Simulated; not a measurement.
**Ba$_{2}$TiO$_{4}$: reading a single point**

```yaml
crystal:
  lattice:
    - [0.00000, 4.18281, 0.00000]
    - [4.18281, 0.00000, 0.00000]
    - [2.09140, 2.09140, -6.75845]
  atoms:
    - { symbol: O, position: [0.17200, 0.17200, 0.65600] }
    - { symbol: O, position: [0.82800, 0.82800, 0.34400] }
    - { symbol: Ba, position: [0.35240, 0.35240, 0.29520] }
    - { symbol: Ba, position: [0.64760, 0.64760, 0.70480] }
    - { symbol: Ti, position: [0.00000, 0.00000, 0.00000] }
    - { symbol: O, position: [0.50000, 0.00000, 0.00000] }
    - { symbol: O, position: [0.00000, 0.50000, 0.00000] }
```

The numbers come from plane-wave PAW DFT: r2SCAN, with U_eff = 6.42 eV on Ti d (all-electron-ortho-atomic projectors), collinear spin, 500 eV, 5×5×5 Γ-centred k points, methfessel-paxton occupations (width 0.203 eV). Nothing was relaxed.

The state carries no moments; the state need not be the lowest.

- Stress: The pressure is -11.0 GPa (compression positive), so with the atoms held at these fractions the cell would first shrink; the forces are large, so a full relaxation may end otherwise. The principal stresses -11.8, -11.8, -9.6 GPa differ, so its shape would change too.
- Electronic structure: The gap is 2.28 eV, indirect or between spins (the least direct gap found is 2.36 eV).
- Contacts: Ti–O at 2.09 Å: least valence density 0.52 e/Å³ and ELF 0.20 there. O–Ba at 2.44 Å: least valence density 0.37 e/Å³ and ELF 0.15 there, a closed-shell (ionic or weak) contact. These are pseudo-fields; inside the PAW spheres they differ from the all-electron ones.
- Charges: Bader charges in e: Ba +1.55, Ti +2.45, O -1.39. In the mean Ti gives up most and O takes most.
- Band edges: Within 0.7 eV of the edges, the states project mainly on O p (93 %) below the gap and on Ti d (86 %) above it.
- Forces: The largest is on O1 (and as large on other atoms): 2.98 eV/Å, components (0.00, 0.00, -2.98). It makes 0° with the line to a nearest neighbour, Ti5 at 2.32 Å, pointing towards it.

Origin: a known structure type with other elements, at an estimated volume, so it need not be a known compound. Caveats: the input typed no starting moments; atoms or cell far from equilibrium; wide smearing.

The run behind this (7 atoms in its input) needed 93 s of wall time on one thread (processor not recorded). The program was a development build.
